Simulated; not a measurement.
La3Zn on several prototypes, a ranking of structure types by relaxed energy

Computed with an electronic-structure code, Python API.

Typed at the interpreter:
```pycon
>>> import warnings
>>> import dft as az
>>> import numpy as np
>>> import spglib
>>> def cu3au(first, second, a):
...     return (
...         az.Lattice.cubic(a)
...         .space_group(221)
...         .atom(first, (0, 0, 0))
...         .atom(second, (0, 0.5, 0.5))
...     )
...
>>> def fe3al(A, B, a):
...     return (
...         az.Lattice.fcc(a)
...         .space_group(225)
...         .atom(A, (0, 0, 0))
...         .atom(B, (0.5, 0.5, 0.5))
...         .atom(B, (0.25, 0.25, 0.25))
...         .primitive()
...     )
...
>>> def reo3(first, second, a):
...     return (
...         az.Lattice.cubic(a)
...         .space_group(221)
...         .atom(first, (0, 0, 0))
...         .atom(second, (0.5, 0, 0))
...     )
...
>>> def run_phase(name, crystal):
...     calc = (
...         crystal.calculation()
...         .basis(320)
...         .functional("PBEsol", dispersion="d3bjatm")
...         .kpoints(spacing=0.26)
...         .occupations("fermi_dirac", width=0.1)
...         .stress()
...         .band_table()
...     )
...     calc = calc.relax(force_tolerance=0.01, max_steps=60, cell=True)
...     return calc.run(threads=1)
...
>>> def relaxed_twice(name, crystal):
...     # the second pass draws mesh and plane waves anew for the relaxed cell
...     first = run_phase(name, crystal)
...     again = az.Crystal(lattice=az.Lattice.of(first.lattice.cell_ang))
...     for site in first.report["lattice"]["sites"]:
...         again = again.atom(site["symbol"], site["position_frac"])
...     return run_phase(name, again)
...
>>> def volume_per_atom(outcome):
...     return abs(np.linalg.det(outcome.lattice.cell_ang)) / len(outcome.lattice.sites)
...
>>> def space_group(outcome):
...     sites = outcome.report["lattice"]["sites"]
...     kinds = sorted({site["symbol"] for site in sites})
...     cell = (outcome.lattice.cell_ang, [site["position_frac"] for site in sites], [kinds.index(site["symbol"]) for site in sites])
...     return spglib.get_spacegroup(cell, symprec=0.01)
...
>>> warnings.simplefilter("ignore", az.DeckWarning)
>>> phases = {}
>>> phases["Cu3Au"] = cu3au("Zn", "La", 4.96)
>>> phases["Fe3Al"] = fe3al("Zn", "La", 7.88)
>>> phases["ReO3"] = reo3("Zn", "La", 5.42)
>>> done = {}
>>> for name, crystal in phases.items():
...     done[name] = relaxed_twice(name, crystal)
...     print(f"{name}: {done[name].report['energy_sigma0_ev']:.4f} eV, {len(done[name].lattice.sites)} atoms")
...
Cu3Au: -21766.8824 eV, 4 atoms
Fe3Al: -21766.6463 eV, 4 atoms
ReO3: -21763.1614 eV, 4 atoms
>>> energy = {name: o.report["energy_sigma0_ev"] / len(o.lattice.sites) for name, o in done.items()}
>>> lowest = min(energy.values())
>>> rows = [(name, len(o.lattice.sites), 1000 * (energy[name] - lowest), volume_per_atom(o), space_group(o)) for name, o in done.items()]
>>> rows.sort(key=lambda row: row[2])
>>> print("     phase       atoms  dE (meV/atom)  V (A^3/atom)  space group")
     phase       atoms  dE (meV/atom)  V (A^3/atom)  space group
>>> for row in rows:
...     print(f"{str(row[0]):>10}  {row[1]:10d}  {row[2]:13.1f}  {row[3]:12.3f}  {str(row[4]):>11}")
...
     Cu3Au           4            0.0        26.867  Pm-3m (221)
     Fe3Al           4           59.0        25.604  Fm-3m (225)
      ReO3           4          930.3        45.363  Pm-3m (221)
>>> print("lowest in energy:", rows[0][0])
lowest in energy: Cu3Au
```

Reading the output:
- The settings weren't tested for convergence.
- The cutoff lies under the one recommended for these potentials.
- Dispersion corrections can be off by several per cent in the lattices of metals, and by several GPa in the pressure at a fixed cell.
- For the metals among these phases the mesh is modest: differences between phases can be off by up to 40 meV an atom.
- The cells are built on prototypes, so most aren't the phase found in nature. Rows bear the name of their start, and a relaxation keeps or raises the symmetry. Differences under about 40 meV an atom lie within the error of mesh and functional.
- The script silences the warnings on its input, which a real study should read.
- Finished in 110 s on 1 thread of Arm Neoverse V1, on a shared host, peak memory 0.5 GiB.
